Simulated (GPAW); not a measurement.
## Work function of puckered SnTe monolayer at several levels

Wanted: work functions and dipole of puckered SnTe monolayer, with the cost of each level. Where a layer proves gapped, the work function hangs on where the smearing puts the Fermi level, and the band edges take its place.

Main program and level: GPAW 26.7.0; GPAW, PAW setups; layer in a repeated cell with vacuum, relaxation of atoms and in-plane cell, in the first sound run; inputs show where later runs differ.

## Step 1: The starting structure

The cell holds 4 atoms: 2 Sn and 2 Te. Its edges and angles: a = 4.570 Å, b = 4.550 Å, c = 16.981 Å, α = 90.0°, β = 90.0°, γ = 90.0°. Vacuum lies along c.

## Step 2: Relaxing the atoms

Forces are removed first; all later runs use this geometry.

File run.py:

```python
import json
import numpy as np
from ase import Atoms
from ase.filters import FrechetCellFilter
from ase.optimize import BFGS
from gpaw import GPAW, PW

slab = Atoms(
    ['Sn', 'Te', 'Te', 'Sn'],
    positions=[
        [0.27420, 0.00000, 7.00000],
        [2.01080, 2.27500, 7.10000],
        [4.29580, 0.00000, 9.88080],
        [2.55920, 2.27500, 9.98080]],
    cell=[[4.57, 0.0, 0.0], [0.0, 4.55, 0.0], [0.0, 0.0, 16.9808]],
    pbc=[True, True, True])

slab.calc = GPAW(mode=PW(600), xc='PBE', kpts={'size': (6, 6, 1), 'gamma': True},
                 occupations={'name': 'fermi-dirac', 'width': 0.05}, nbands='200%',
                 convergence={'density': 1e-05}, maxiter=200,
                 symmetry={'tolerance': 1e-3}, txt='slab.txt')
result = {}
# The in-plane cell is free; stress needs a cell that repeats along all three vectors
path = []
opt = BFGS(FrechetCellFilter(slab, mask=[1, 1, 0, 0, 0, 1]), maxstep=0.2)
opt.attach(lambda: path.append((slab.get_potential_energy(), slab.positions.tolist(), slab.get_forces().tolist())))
result['relaxed'] = bool(opt.run(fmax=0.02, steps=45))
result['path'] = path
result['cell'] = slab.cell.tolist()
print('in-plane lattice', slab.cell.cellpar().round(4)[[0, 1, 5]])
energy = slab.get_potential_energy()
fermi = slab.calc.get_fermi_level()
v = slab.calc.get_electrostatic_potential().mean((0, 1)) - fermi
n = slab.calc.get_pseudo_density().mean((0, 1))
L = slab.cell[2, 2]
z = np.arange(len(v)) * L / len(v)
low, high = slab.positions[:, 2].min(), slab.positions[:, 2].max()
below, above = np.interp([low - 4.8, high + 4.8], z, v)
slopes = [np.interp(x, z, np.gradient(v, z)) for x in (low - 4.8, high + 4.8)]
eps = np.array([[slab.calc.get_eigenvalues(k, s) for k in range(len(slab.calc.get_ibz_k_points()))]
                for s in range(slab.calc.get_number_of_spins())]) - fermi
top, bottom = eps[eps < 0].max(), eps[eps > 0].min()
dipole = slab.get_dipole_moment()[2]
print(f'energy {energy:.4f} eV, Fermi level {fermi:.4f} eV, dipole {dipole:.5f} e A')
print(f'potential 4.8 A off the faces, from the Fermi level: lower {below:.4f} eV, upper {above:.4f} eV')
print(f'slope of the potential there: lower {slopes[0]:.5f}, upper {slopes[1]:.5f} eV/A')
print(f'nearest levels on the mesh: {top:.4f} and {bottom:.4f} eV')
print('magnetic moment', round(slab.get_magnetic_moment(), 3))
result.update(energy=energy, fermi=fermi, dipole=dipole, below=below, above=above, slopes=slopes, edges=[top, bottom],
              z=z.tolist(), v=v.tolist(), n=n.tolist(), positions=slab.positions.tolist(),
              forces=slab.get_forces(apply_constraint=False).tolist(), moments=slab.get_magnetic_moments().tolist())
json.dump(result, open('result.json', 'w'))
```

Started as:

```bash
OMP_NUM_THREADS=1 OPENBLAS_NUM_THREADS=1 python run.py
```

Output:

```text
Step          Energy          fmax
BFGS:    0      -15.070723        1.003091
BFGS:    1      -15.146012        0.846730
BFGS:    2      -15.329849        0.224782
BFGS:    3      -15.340570        0.228751
BFGS:    4      -15.344201        0.273588
BFGS:    5      -15.349081        0.293302
BFGS:    6      -15.358730        0.266539
BFGS:    7      -15.370463        0.207465
BFGS:    8      -15.378040        0.182604
BFGS:    9      -15.381621        0.184307
BFGS:   10      -15.384930        0.164838
BFGS:   11      -15.386962        0.159805
BFGS:   12      -15.389783        0.151987
BFGS:   13      -15.394397        0.118571
BFGS:   14      -15.396610        0.133736
BFGS:   15      -15.397813        0.128661
BFGS:   16      -15.399547        0.101960
BFGS:   17      -15.401294        0.091548
BFGS:   18      -15.402640        0.082672
BFGS:   19      -15.403398        0.052680
BFGS:   20      -15.403543        0.032936
BFGS:   21      -15.403574        0.030312
BFGS:   22      -15.403701        0.022602
BFGS:   23      -15.403878        0.019700
in-plane lattice [ 4.6255  4.525  90.    ]
energy -15.4039 eV, Fermi level -0.1872 eV, dipole -0.00047 e A
potential 4.8 A off the faces, from the Fermi level: lower 3.7889 eV, upper 3.7889 eV
slope of the potential there: lower -0.00018, upper 0.00017 eV/A
nearest levels on the mesh: -0.5970 and 0.6572 eV
magnetic moment 0.0
```

Run time: 51 min. Hardware: 1 thread of Arm Neoverse V1, shared host; peak memory 1 GiB.

Numbers from this step:

| Property | Result |
| --- | --- |
| dipole along the normal | -4.71e-4 e·Å |
| levels nearest the Fermi level on the mesh | -0.5970, 0.6572 eV from the Fermi level |

The electrostatic potential energy of an electron (without an applied field's), less the Fermi level, planar mean by z:

```tsv
z (Å)	electrostatic potential energy of an electron (without an applied field's), less the Fermi level, planar mean (eV)
0	3.79
1	3.79
2	3.79
3	3.79
4	3.77
5	3.55
6	0.00365
7	-19.4
8	-0.940
9	-1.14
10	-19.4
11	0.183
12	3.56
13	3.78
14	3.79
15	3.79
16	3.79
```

Table of pseudo valence density, planar mean by z:

z (Å), pseudo valence density, planar mean (e/Å³) and a bar:
```
      3.0      0.000 
      3.5      0.000 
      4.0      0.001 
      4.5      0.003 
      5.0      0.011 
      5.5      0.041 ##
      6.0      0.140 ######
      6.5      0.308 ##############
      7.0      0.664 ##############################
      7.5      0.523 ########################
      8.0      0.168 ########
      8.5      0.101 #####
      9.0      0.174 ########
      9.5      0.546 #########################
     10.0      0.644 #############################
     10.5      0.302 ##############
     11.0      0.135 ######
     11.5      0.039 ##
     12.0      0.010 
     12.5      0.002 
     13.0      0.001 
     13.5      0.000 
     14.0      0.000
```

The relaxation lowered the energy of the cell by 0.333 eV (energies extrapolated to zero smearing; the optimiser's log prints free energies). The largest force left on a free atom is 0.020 eV/Å.

## Step 3: Plane waves, PBE

With the geometry fixed, the planar mean of the potential gives the vacuum level on each side.

This step: GPAW, PAW setups; slab in vacuum (GPAW 26.7.0).

The cell differs from the one that the last finished run ended in (c 16.981 → 17.156 Å).

run.py: that of step 2 with these lines changed.

```diff
@@ -3,4 +3,2 @@
 from ase import Atoms
-from ase.filters import FrechetCellFilter
-from ase.optimize import BFGS
 from gpaw import GPAW, PW
@@ -10,22 +8,15 @@
     positions=[
-        [0.27420, 0.00000, 7.00000],
-        [2.01080, 2.27500, 7.10000],
-        [4.29580, 0.00000, 9.88080],
-        [2.55920, 2.27500, 9.98080]],
-    cell=[[4.57, 0.0, 0.0], [0.0, 4.55, 0.0], [0.0, 0.0, 16.9808]],
-    pbc=[True, True, True])
+        [0.10185, 0.00000, 7.23149],
+        [2.21097, 2.26252, 7.00000],
+        [4.52375, 0.00000, 10.15580],
+        [2.41466, 2.26252, 9.92426]],
+    cell=[[4.62549, -0.0, 0.0], [0.0, 4.52505, 0.0], [0.0, 0.0, 17.1558]],
+    pbc=[True, True, False])
 
-slab.calc = GPAW(mode=PW(600), xc='PBE', kpts={'size': (6, 6, 1), 'gamma': True},
+slab.calc = GPAW(mode=PW(400), xc='PBE', kpts={'size': (6, 6, 1), 'gamma': True},
                  occupations={'name': 'fermi-dirac', 'width': 0.05}, nbands='200%',
                  convergence={'density': 1e-05}, maxiter=200,
+                 poissonsolver={'dipolelayer': 'xy'},
                  symmetry={'tolerance': 1e-3}, txt='slab.txt')
 result = {}
-# The in-plane cell is free; stress needs a cell that repeats along all three vectors
-path = []
-opt = BFGS(FrechetCellFilter(slab, mask=[1, 1, 0, 0, 0, 1]), maxstep=0.2)
-opt.attach(lambda: path.append((slab.get_potential_energy(), slab.positions.tolist(), slab.get_forces().tolist())))
-result['relaxed'] = bool(opt.run(fmax=0.02, steps=45))
-result['path'] = path
-result['cell'] = slab.cell.tolist()
-print('in-plane lattice', slab.cell.cellpar().round(4)[[0, 1, 5]])
 energy = slab.get_potential_energy()
```

Output:

```text
energy -15.1398 eV, Fermi level -0.2235 eV, dipole -0.00047 e A
potential 4.8 A off the faces, from the Fermi level: lower 3.7892 eV, upper 3.7892 eV
slope of the potential there: lower -0.00026, upper 0.00026 eV/A
nearest levels on the mesh: -0.5977 and 0.6578 eV
magnetic moment 0.0
```

Elapsed: 79 s, on 1 thread; peak memory 0.28 GiB.

This step gave:

```yaml
dipole_along_the_normal: -4.68e-4 e·Å
levels_nearest_the_fermi_level_on_the_mesh: -0.5977, 0.6578 eV from the Fermi level
upper_work_function: 3.789 eV
lower_work_function: 3.789 eV
upper_ionisation_energy: 4.387 eV
```

Table of electrostatic potential energy of an electron (without an applied field's), less the Fermi level, planar mean by z:

z (Å), electrostatic potential energy of an electron (without an applied field's), less the Fermi level, planar mean (eV) and a bar from the least value:
```
      0.0        3.8 ##############################
      0.5        3.8 ##############################
      1.0        3.8 ##############################
      1.5        3.8 ##############################
      2.0        3.8 ##############################
      2.5        3.8 ##############################
      3.0        3.8 ##############################
      3.5        3.8 ##############################
      4.0        3.8 ##############################
      4.5        3.7 ##############################
      5.0        3.6 ##############################
      5.5        3.0 #############################
      6.0        0.8 ##########################
      6.5       -6.9 ################
      7.0      -18.8 #
      7.5      -12.7 ########
      8.0       -2.0 ######################
      8.5        1.4 ###########################
      9.0       -0.3 #########################
      9.5       -8.7 ##############
     10.0      -19.2 
     10.5      -11.0 ###########
     11.0       -0.8 ########################
     11.5        2.6 ############################
     12.0        3.5 ##############################
     12.5        3.7 ##############################
     13.0        3.8 ##############################
     13.5        3.8 ##############################
     14.0        3.8 ##############################
     14.5        3.8 ##############################
     15.0        3.8 ##############################
     15.5        3.8 ##############################
     16.0        3.8 ##############################
     16.5        3.8 ##############################
     17.0        3.8 ##############################
```

Pseudo valence density, planar mean against z:

z (Å), pseudo valence density, planar mean (e/Å³) and a bar from the least value:
```
     0.00      0.000 
     0.64      0.000 
     1.07      0.000 
     1.72      0.000 
     2.36      0.000 
     3.00      0.000 
     3.43      0.000 
     4.07      0.001 
     4.72      0.004 
     5.36      0.022 #
     5.79      0.069 ###
     6.43      0.262 ##########
     7.08      0.661 #########################
     7.51      0.619 ########################
     8.15      0.149 ######
     8.79      0.112 ####
     9.44      0.374 ##############
     9.86      0.790 ##############################
    10.51      0.325 ############
    11.15      0.116 ####
    11.58      0.039 #
    12.22      0.007 
    12.87      0.001 
    13.51      0.000 
    13.94      0.000 
    14.58      0.000 
    15.23      0.000 
    15.87      0.000 
    16.30      0.000 
    16.94      0.000
```

The layer is gapped, so the Fermi level lies somewhere inside the gap, set by smearing and numerics, and these work functions are no property of the material; the band edges below the vacuum level are. The potential is flat to 2.6e-4 eV/Å where it is read, so the vacuum is wide enough.

## Step 4: Self-consistent run: xc = "LDA"

The same geometry under LDA, to see how far the functional moves the levels against the vacuum.

run.py: that of step 3 with these lines changed.

```diff
@@ -15,3 +15,3 @@
 
-slab.calc = GPAW(mode=PW(400), xc='PBE', kpts={'size': (6, 6, 1), 'gamma': True},
+slab.calc = GPAW(mode=PW(400), xc='LDA', kpts={'size': (6, 6, 1), 'gamma': True},
                  occupations={'name': 'fermi-dirac', 'width': 0.05}, nbands='200%',
```

Output:

```text
energy -17.2670 eV, Fermi level -0.5564 eV, dipole -0.00048 e A
potential 4.8 A off the faces, from the Fermi level: lower 4.1053 eV, upper 4.1053 eV
slope of the potential there: lower -0.00022, upper 0.00022 eV/A
nearest levels on the mesh: -0.5881 and 0.6469 eV
magnetic moment 0.0
```

Elapsed: 77 s, on 1 thread; peak memory 0.28 GiB.

This step gave:

* dipole along the normal: -4.78e-4 e·Å
* levels nearest the Fermi level on the mesh: -0.5881, 0.6469 eV from the Fermi level
* upper work function: 4.105 eV
* lower work function: 4.105 eV
* upper ionisation energy: 4.693 eV

Table of electrostatic potential energy of an electron (without an applied field's), less the Fermi level, planar mean by z:

```tsv
z (Å)	electrostatic potential energy of an electron (without an applied field's), less the Fermi level, planar mean (eV)
0	4.11
1	4.11
2	4.11
3	4.10
4	4.09
5	3.92
6	1.13
7	-18.4
8	-1.62
9	0.127
10	-18.9
11	-0.430
12	3.82
13	4.09
14	4.10
15	4.11
16	4.11
17	4.11
```

Pseudo valence density, planar mean against z:

```tsv
z (Å)	pseudo valence density, planar mean (e/Å³)
0.00	0
0.43	0
0.86	0
1.29	8.9e-7
1.93	1.0e-6
2.36	4.3e-6
2.79	1.5e-5
3.22	5.0e-5
3.65	1.7e-4
4.07	5.8e-4
4.50	0.00198
4.93	0.00669
5.58	0.0391
6.00	0.115
6.43	0.263
6.86	0.430
7.29	0.789
7.72	0.375
8.15	0.149
8.79	0.111
9.22	0.227
9.65	0.620
10.08	0.659
10.51	0.327
10.94	0.184
11.37	0.0680
12.01	0.0122
12.44	0.00365
12.87	0.00108
13.30	3.2e-4
13.72	9.4e-5
14.15	2.9e-5
14.58	9.1e-6
15.01	3.2e-6
15.65	0
16.08	0
16.51	0
16.94	0
```

Force by atom:

```tsv
atom	x (eV/Å)	y (eV/Å)	z (eV/Å)	size
Sn1	0.056	0.000	0.272	0.277
Te2	-0.056	0.000	0.350	0.354
Te3	-0.056	0.000	-0.350	0.355
Sn4	0.056	0.000	-0.272	0.277
```

The highest filled level lies 0.588 eV under the Fermi level, so the ionisation energy from the upper face is 4.105 + 0.588 = 4.693 eV, against 4.387 eV in the base run.

## Step 5: Self-consistent run: xc = "revPBE"

The same geometry under revPBE, to see how far the functional moves the levels against the vacuum.

run.py: that of step 4 with these lines changed.

```diff
@@ -15,3 +15,3 @@
 
-slab.calc = GPAW(mode=PW(400), xc='LDA', kpts={'size': (6, 6, 1), 'gamma': True},
+slab.calc = GPAW(mode=PW(400), xc='revPBE', kpts={'size': (6, 6, 1), 'gamma': True},
                  occupations={'name': 'fermi-dirac', 'width': 0.05}, nbands='200%',
```

Output:

```text
energy -14.1115 eV, Fermi level -0.1148 eV, dipole -0.00047 e A
potential 4.8 A off the faces, from the Fermi level: lower 3.6730 eV, upper 3.6731 eV
slope of the potential there: lower -0.00028, upper 0.00028 eV/A
nearest levels on the mesh: -0.6054 and 0.6662 eV
magnetic moment 0.0
```

The job ended after 86 s (1 thread; peak memory 0.28 GiB).

Numbers from this step:

```yaml
dipole_along_the_normal: -4.71e-4 e·Å
levels_nearest_the_fermi_level_on_the_mesh: -0.6054, 0.6662 eV from the Fermi level
upper_work_function: 3.673 eV
lower_work_function: 3.673 eV
upper_ionisation_energy: 4.279 eV
```

The highest filled level lies 0.605 eV under the Fermi level, so the ionisation energy from the upper face is 3.673 + 0.605 = 4.279 eV, against 4.387 eV in the base run.

## Step 6: Self-consistent run: xc = "vdW-DF2"

The same geometry under vdW-DF2, to see how far the functional moves the levels against the vacuum (the van der Waals functionals take revPBE setups).

run.py: that of step 5 with these lines changed.

```diff
@@ -15,3 +15,3 @@
 
-slab.calc = GPAW(mode=PW(400), xc='revPBE', kpts={'size': (6, 6, 1), 'gamma': True},
+slab.calc = GPAW(mode=PW(400), xc='vdW-DF2', kpts={'size': (6, 6, 1), 'gamma': True},
                  occupations={'name': 'fermi-dirac', 'width': 0.05}, nbands='200%',
```

Output:

```text
energy -419.5912 eV, Fermi level -0.3774 eV, dipole -0.00047 e A
potential 4.8 A off the faces, from the Fermi level: lower 4.0745 eV, upper 4.0745 eV
slope of the potential there: lower -0.00080, upper 0.00080 eV/A
nearest levels on the mesh: -0.6126 and 0.6901 eV
magnetic moment 0.0
```

It took 98 s on 1 thread; peak memory 0.49 GiB.

Numbers from this step:

```
dipole along the normal                    : -4.67e-4 e·Å
levels nearest the Fermi level on the mesh : -0.6126, 0.6901 eV from the Fermi level
upper work function                        : 4.075 eV
lower work function                        : 4.075 eV
upper ionisation energy                    : 4.687 eV
```

The highest filled level lies 0.613 eV under the Fermi level, so the ionisation energy from the upper face is 4.075 + 0.613 = 4.687 eV, against 4.387 eV in the base run.

## Step 7: OptPBE vdW: xc = "optPBE-vdW"

The same geometry under optPBE-vdW, to see how far the functional moves the levels against the vacuum (the van der Waals functionals take revPBE setups).

run.py: that of step 6 with these lines changed.

```diff
@@ -15,3 +15,3 @@
 
-slab.calc = GPAW(mode=PW(400), xc='vdW-DF2', kpts={'size': (6, 6, 1), 'gamma': True},
+slab.calc = GPAW(mode=PW(400), xc='optPBE-vdW', kpts={'size': (6, 6, 1), 'gamma': True},
                  occupations={'name': 'fermi-dirac', 'width': 0.05}, nbands='200%',
```

Output:

```text
energy -75.7288 eV, Fermi level -0.3168 eV, dipole -0.00047 e A
potential 4.8 A off the faces, from the Fermi level: lower 3.9461 eV, upper 3.9462 eV
slope of the potential there: lower -0.00040, upper 0.00040 eV/A
nearest levels on the mesh: -0.6136 and 0.6752 eV
magnetic moment 0.0
```

Wall time 94 s (1 thread); peak memory 0.49 GiB.

This step gave:

```yaml
dipole_along_the_normal: -4.70e-4 e·Å
levels_nearest_the_fermi_level_on_the_mesh: -0.6136, 0.6752 eV from the Fermi level
upper_work_function: 3.946 eV
lower_work_function: 3.946 eV
upper_ionisation_energy: 4.560 eV
```

The highest filled level lies 0.614 eV under the Fermi level, so the ionisation energy from the upper face is 3.946 + 0.614 = 4.560 eV, against 4.387 eV in the base run.

## Step 8: Self-consistent run: xc = "RPBE"

The same geometry under RPBE, to see how far the functional moves the levels against the vacuum.

run.py: that of step 7 with these lines changed.

```diff
@@ -15,3 +15,3 @@
 
-slab.calc = GPAW(mode=PW(400), xc='optPBE-vdW', kpts={'size': (6, 6, 1), 'gamma': True},
+slab.calc = GPAW(mode=PW(400), xc='RPBE', kpts={'size': (6, 6, 1), 'gamma': True},
                  occupations={'name': 'fermi-dirac', 'width': 0.05}, nbands='200%',
```

Output:

```text
energy -13.9565 eV, Fermi level -0.0938 eV, dipole -0.00047 e A
potential 4.8 A off the faces, from the Fermi level: lower 3.6612 eV, upper 3.6613 eV
slope of the potential there: lower -0.00029, upper 0.00029 eV/A
nearest levels on the mesh: -0.6073 and 0.6680 eV
magnetic moment 0.0
```

The job ended after 87 s (1 thread; peak memory 0.28 GiB).

This step gave:

```yaml
levels_nearest_the_fermi_level_on_the_mesh: -0.6073, 0.6680 eV from the Fermi level
upper_work_function: 3.661 eV
lower_work_function: 3.661 eV
upper_ionisation_energy: 4.269 eV
```

Table of electrostatic potential energy of an electron (without an applied field's), less the Fermi level, planar mean by z:

```tsv
z (Å)	electrostatic potential energy of an electron (without an applied field's), less the Fermi level, planar mean (eV)
0.0	3.66
0.5	3.66
1.0	3.66
1.5	3.66
2.0	3.66
2.5	3.66
3.0	3.66
3.5	3.66
4.0	3.65
4.5	3.61
5.0	3.47
5.5	2.90
6.0	0.673
6.5	-7.02
7.0	-18.9
7.5	-12.9
8.0	-2.15
8.5	1.27
9.0	-0.400
9.5	-8.81
10.0	-19.3
10.5	-11.1
11.0	-0.897
11.5	2.49
12.0	3.37
12.5	3.58
13.0	3.64
13.5	3.66
14.0	3.66
14.5	3.66
15.0	3.66
15.5	3.66
16.0	3.66
16.5	3.66
17.0	3.66
```

The highest filled level lies 0.607 eV under the Fermi level, so the ionisation energy from the upper face is 3.661 + 0.607 = 4.269 eV, against 4.387 eV in the base run.

(Continued in part 2 of 2.)

[Logs are printed without paths, hosts, clocks, repeated set-up lines and the standing remarks that a program may print on its own settings, such as how far it seeks lower states.]

[Hosts, paths, dates, database ids (printed as entryN), source tags and the programs' standing remarks are cut or masked in the printed files.]
